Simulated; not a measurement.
An input:

```yaml
crystal:
  lattice:
    - [5.4611006355, 0.0, 0.0]
    - [-2.7305503178, 4.729451883, 0.0]
    - [0.0, 0.0, 3.2965022842]
  atoms:
    - { symbol: Cd, position: [0.0, 1.0, 0.0] }
    - { symbol: Cd, position: [0.3333333333, 0.6666666667, 0.5] }
    - { symbol: Cd, position: [0.6666666667, 0.3333333333, 0.5] }
hamiltonian:
  xc: rpbe
  pseudopotentials:
    kind: paw
    paw:
      Cd: "pseudopotentials/Cd.paw"
basis:
  ecutwfc: 420
  fft_grid_basis: typed
kpoints:
  mp_grid: { grid: [8, 8, 11], shift: [0, 0, 0] }
magnetization:
  spin_polarized: false
scf:
  occupations: { method: fermi_dirac, width: 0.1 }
  lower_state_search: "off"
output:
  stress: true
```

and its output:

```
Engine: dft, x86_64-unknown-linux-gnu
Pseudopotentials: kind: paw
Pseudopotential: Cd, paw, valence charge 20, recommended cutoff 420 eV (normal) 
Functional definition: RPBE
  parameter kappa = 0.804
  parameter beta = 0.06672455060314922
  exchange = rpbe_x(kappa = kappa, mu = beta*pi^2/3)
  correlation = pbe_c(beta = beta)
Crystal: 3 atoms, lattice volume = 85.142 Å³
Basis set: ecut = 420 eV, 1661 PW (Γ)
Bands: 35, of which v1, the nominal top of the filled ones, is band 30 counted from 1 (29 counted from 0)
Symmetry: 24 space group operations
Space group: P6/mmm (ITA 191), of the structure as read, at distance tolerance 4.4e-5 Å
k-points: 60 of 704
Non-local potential: Cd, projectors of the file, l = 0: 3, l = 1: 2, l = 2: 2, l = 3: 1
PAW form: soft (Blöchl's): semilocal exchange-correlation on the pseudo side does not see the compensation charge
PAW frozen core: Cd, regenerated for the run's functional, and the local potential with it (the file was generated under x = pbe(κ = 0.804, μ = 0.2195149727645171), c = pbe(β = 0.06672455060314922))
PAW one-centre angular grid: Cd, 590 points (default); XC on 64 Gauss nodes
Initial density: superposition of atomic densities (neutral atoms: chi_scale 0, normalization atom), corrected by the library's trained network
Initial wavefunctions: pseudopotential atomic-orbital guess
Functional: x = rpbe, c = pbe(β = 0.06672455060314922)
SCF iter   1: F=—  HF=-24787.888287 eV  |F-HF|=—  |Δ(HF+E_count)|=         —  Δρ=3.85e-3  dr2=1.17e-2  ethr=1.77e-3  ⟨swp⟩=5.7  Hψ=7386  notcnv=0
SCF iter   2: F=—  HF=-24787.885742 eV  |F-HF|=—  |Δ(HF+E_count)|=   2.54e-3  Δρ=1.33e-3  dr2=1.65e-3  ethr=1.95e-5  ⟨swp⟩=2.3  Hψ=3809  notcnv=0
SCF iter   3: F=—  HF=-24787.885502 eV  |F-HF|=—  |Δ(HF+E_count)|=   2.39e-4  Δρ=5.09e-4  dr2=2.06e-4  ethr=2.75e-6  ⟨swp⟩=2.0  Hψ=3176  notcnv=0
SCF iter   4: F=—  HF=-24787.885545 eV  |F-HF|=—  |Δ(HF+E_count)|=   4.28e-5  Δρ=1.06e-4  dr2=1.66e-5  ethr=3.43e-7  ⟨swp⟩=2.2  Hψ=3219  notcnv=0
SCF iter   5: F=—  HF=-24787.885580 eV  |F-HF|=—  |Δ(HF+E_count)|=   3.53e-5  Δρ=2.52e-5  dr2=1.03e-6  ethr=2.77e-8  ⟨swp⟩=2.0  Hψ=2306  notcnv=0
SCF iter   6: F=—  HF=-24787.885581 eV  |F-HF|=—  |Δ(HF+E_count)|=   6.28e-8  Δρ=1.22e-5  dr2=1.10e-7  ethr=1.67e-10  ⟨swp⟩=4.4  Hψ=7094  notcnv=0
SCF iter   7: F=-24787.885580 eV  HF=-24787.885580 eV  |F-HF|=9.09e-10  |Δ(HF+E_count)|=   1.97e-8  Δρ=3.67e-6  dr2=1.52e-8  ethr=1.67e-10  ⟨swp⟩=3.9  Hψ=6110  notcnv=0
SCF 1 converged in 7 iterations: F = -24787.885580 eV  dr2 = 1.52e-8
SCF converged after 7 iterations
Free energy (F): -24787.885580 eV
Harris-Foulkes:  -24787.885580 eV  (|F-HF|=9.09e-10)
Internal energy: -24787.849153 eV  (E = F + TS)
E sigma→0 (E₀):  -24787.867367 eV
Entropy (-TS):   -0.036427 eV (-12.142 meV/atom)
Fermi energy:    10.281641 eV
--- Per-component energies (eV) ---
  E_band       = -1416.892613
  E_kinetic    = 1511.974837
  E_local      = -10103.425696  (includes V_loc(G=0)·N_el)
  E_nonlocal   = 93.605885
  E_hartree    = 4680.716166
  E_xc         = -529.294366
  E_vxc        = -661.918656  (∫ρ·V_xc dr)
  E_paw        = -12273.038567  (= ΣΔE_a)
  E_vpaw       = -1618.562860  (= ΣTr[D̂ρ^β])
  E_aug_tail   = 0.000042  (compensation charges beyond the density's cutoff)
  E_ewald      = -8168.050915
  E_core_change = -0.336539  (= ΣΔE_core)
  E_smearing   = -0.036427  (= −TS)
  E_closure    = 0.000000  (closes the sum)
  Σ components = -24787.885580   (vs F -24787.885580, Δ=0.00e0)
--- Stress (GPa, compression-positive) ---
       -1.803084      -0.000000       0.000000
       -0.000000      -1.803084       0.000000
        0.000000       0.000000      -1.890198
  P = ⅓ Tr σ = -1.8321 GPa (-18.321 kbar)
```

Run time: the RPBE equation of state behind this (3 atoms in its input) needed 2.2 s of wall time on 2 threads of Intel Xeon 6975P-C (Granite Rapids). The host was shared with other jobs. The program was a development build.
